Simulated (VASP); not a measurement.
# Tc, self-consistent run: which settings are enough?

Tc, P1 (no. 1), 27 atoms in the cell. PBE; PAW potentials Tc_pv (PBE set). VASP 6.6.1.

Wanted: energy within 10 meV/atom; forces within 0.05 eV/Å.

What the run is for: forces in a large cell; Cell repeated: 3 × 3 × 3.

Caution: the series after EDIFF ran at its loose choice, so their scatter is partly unfinished convergence.

POSCAR:
```
Tc
1.0
    0.0000000000      5.8500000000      5.8500000000
    5.8500000000      0.0000000000      5.8500000000
    5.8500000000      5.8500000000      0.0000000000
Tc
27
Direct
   -0.0013550000     -0.0006590000     -0.0032720000
   -0.0026240000      0.0052670000      0.3314660000
    0.0078060000      0.0024610000      0.6657760000
    0.0028430000      0.3312500000     -0.0005820000
    0.0001380000      0.3317360000      0.3318290000
   -0.0087900000      0.3440380000      0.6690170000
    0.0039150000      0.6605610000     -0.0022080000
   -0.0010410000      0.6730730000      0.3292620000
   -0.0010310000      0.6647960000      0.6730340000
    0.3304040000     -0.0013350000      0.0001460000
    0.3323610000      0.0001660000      0.3385870000
    0.3356580000     -0.0042970000      0.6638740000
    0.3327320000      0.3297840000      0.0028260000
    0.3347830000      0.3283740000      0.3320980000
    0.3367700000      0.3331700000      0.6657490000
    0.3354550000      0.6713750000      0.0029000000
    0.3365540000      0.6695280000      0.3264630000
    0.3382740000      0.6680690000      0.6667200000
    0.6627780000     -0.0028660000      0.0064590000
    0.6658580000      0.0004620000      0.3344400000
    0.6661470000      0.0041090000      0.6671920000
    0.6679970000      0.3353560000     -0.0051390000
    0.6670370000      0.3390650000      0.3313650000
    0.6741420000      0.3347510000      0.6575290000
    0.6691250000      0.6673180000      0.0056150000
    0.6692130000      0.6668030000      0.3314620000
    0.6671760000      0.6721740000      0.6675300000
```

The series start from Plane-wave cutoff (eV): 300; Projection operators (LREAL): Auto, ROPT -0.00025; Precision mode (PREC): Normal; Electronic threshold (eV): 1e-5; Parallel layout: defaults; Program: vasp_std; Electronic algorithm: ALGO=Normal. Each series keeps the choices made before it, and each single choice may use up half of a tolerance.

## Plane-wave cutoff (eV)

| Plane-wave cutoff (eV) | Energy less reference (meV/atom) | Forces, largest deviation (eV/Å) | SCF iterations |
|---|---|---|---|
| 240 | 76 | 0.064 | 24 |
| 260 | 6 | 0.008 | 24 |
| 300 | -6 | 0.040 | 24 |
| 340 | -5 | 0.021 | 24 |
| 420 (reference) | 0 | 0.000 | 24 |

Chosen: 420; the next looser run is off by more than half of the tolerance, so convergence isn't shown beyond this value.

## Projection operators (LREAL)

| Projection operators (LREAL) | Energy less reference (meV/atom) | Forces, largest deviation (eV/Å) | SCF iterations | Time (s) |
|---|---|---|---|---|
| Auto, ROPT -0.005 | -15 | 0.116 | 24 | 48 |
| Auto, ROPT -0.002 | -3 | 0.002 | 24 | 45 |
| Auto, ROPT -0.001 | -2 | 0.010 | 24 | 26 |
| Auto, ROPT -0.0005 | -1 | 0.016 | 24 | 30 |
| Auto, ROPT -0.00025 | 0 | 0.004 | 24 | 27 |
| Auto, ROPT -0.0001 | 0 | 0.004 | 24 | 30 |
| False (reference) | 0 | 0.000 | 24 | 31 |

Chosen: Auto, ROPT -0.002, the loosest value from which every tighter one stays within half of the tolerance.

The chosen value ran slower here than the next tighter one.

## Precision mode (PREC)

| Precision mode (PREC) | Energy less reference (meV/atom) | Forces, largest deviation (eV/Å) | SCF iterations | Time (s) |
|---|---|---|---|---|
| SingleN | 0 | 0.012 | 24 | 42 |
| Normal | 0 | 0.002 | 24 | 45 |
| Accurate (reference) | 0 | 0.000 | 24 | 53 |

Chosen: SingleN.

## Electronic threshold (eV)

| Electronic threshold (eV) | Energy less reference (meV/atom) | Forces, largest deviation (eV/Å) | SCF iterations | Time (s) |
|---|---|---|---|---|
| 0.001 | 0 | 0.028 | 19 | 30 |
| 0.0001 | 0 | 0.007 | 22 | 35 |
| 1e-5 | 0 | 0.003 | 24 | 42 |
| 1e-6 | 0 | 0.000 | 28 | 42 |
| 1e-7 (reference) | 0 | 0.000 | 30 | 40 |

Chosen: 0.0001.

## Parallel layout

| Parallel layout | Energy less reference (meV/atom) | Forces, largest deviation (eV/Å) | SCF iterations | Time (s) |
|---|---|---|---|---|
| defaults | 0 | 0.000 | 22 | 35 |
| NCORE=2 | 0 | 0.006 | 22 | 20 |
| NCORE=4 | 0 | 0.007 | 22 | 19 |
| NCORE=8 | 0 | 0.007 | 22 | 20 |
| NPAR=2 | 0 | 0.007 | 22 | 18 |

Chosen: NPAR=2, the fastest of those that stay within half of the tolerance.

## Program

| Program | Energy less reference (meV/atom) | Forces, largest deviation (eV/Å) | SCF iterations | Time (s) |
|---|---|---|---|---|
| vasp_std | 0 | 0.000 | 22 | 18 |
| vasp_gam | 0 | 0.007 | 22 | 15 |

Chosen: vasp_std; no other choice that stays within half of the tolerance saves 30 % of the time.

## Electronic algorithm

| Electronic algorithm | Energy less reference (meV/atom) | Forces, largest deviation (eV/Å) | SCF iterations | Time (s) |
|---|---|---|---|---|
| ALGO=Normal | 0 | 0.000 | 22 | 18 |
| ALGO=Fast | 0 | 0.008 | 23 | 18 |
| ALGO=VeryFast | 0 | 0.010 | 32 | 21 |
| ALGO=All ISEARCH=1 | 0 | 0.020 | 39 | 34 |

Chosen: ALGO=Normal.

## All choices together

| Input | Energy less reference (meV/atom) | Forces, largest deviation (eV/Å) | Time (s) |
|---|---|---|---|
| the program's defaults (naive) | 23 | 0.334 | 15 |
| chosen settings | -3 | 0.013 | 18 |
| reference settings throughout | 0 | 0.000 | 46 |

The chosen settings stay within the tolerance of the reference run, but the reference itself isn't shown to be converged in: Plane-wave cutoff (eV).

## The input

INCAR:
```
SYSTEM = Tc
GGA      = PE             ! functional
ISMEAR   = 1              ! smearing method
SIGMA    = 0.1            ! smearing width, eV
LWAVE    = .False.        ! write WAVECAR
LCHARG   = .False.        ! write CHGCAR
ISIF     = 2              ! what is computed and relaxed
ISYM     = 0            
PREC     = SingleN        ! precision mode
LASPH    = .True.         ! aspherical terms in the spheres
LREAL    = Auto         
ALGO     = Normal         ! electronic algorithm
EDIFF    = 1E-4           ! SCF threshold, eV
NELM     = 120            ! most SCF steps
GGA_COMPAT= .False.      
ENCUT    = 420            ! plane-wave cutoff, eV
ROPT     = -0.002       
NPAR     = 2             
```

KPOINTS:
```
k-points
0
Gamma
  1 1 1
```

Commands:
```
cat potpaw_PBE.64/Tc_pv/POTCAR > POTCAR
mpirun -np 8 vasp_std > vasp.out
```

Limits: Only the k mesh 1 × 1 × 1 was run, so its error is untested.

The chosen input took VASP 6.6.1 18 s on 8 cores (Intel Xeon Platinum 8375C @ 2.90GHz (Ice Lake)), a shared host.

## An input that fails: Gamma-only program on a mesh of k points

VASP's message: You are using the Gamma-point-only version with more than one k-point or some other non-Gamma k-point.

k mesh: 1 × 1 × 1 becomes 2 × 2 × 2.

Changes against the starting input:
```
- NELM = 120
+ NELM = 67
- vasp_std
+ vasp_gam
(KPOINTS)
-k-points
+Automatic mesh
-  1 1 1
+  2 2 2
+  0 0 0
```
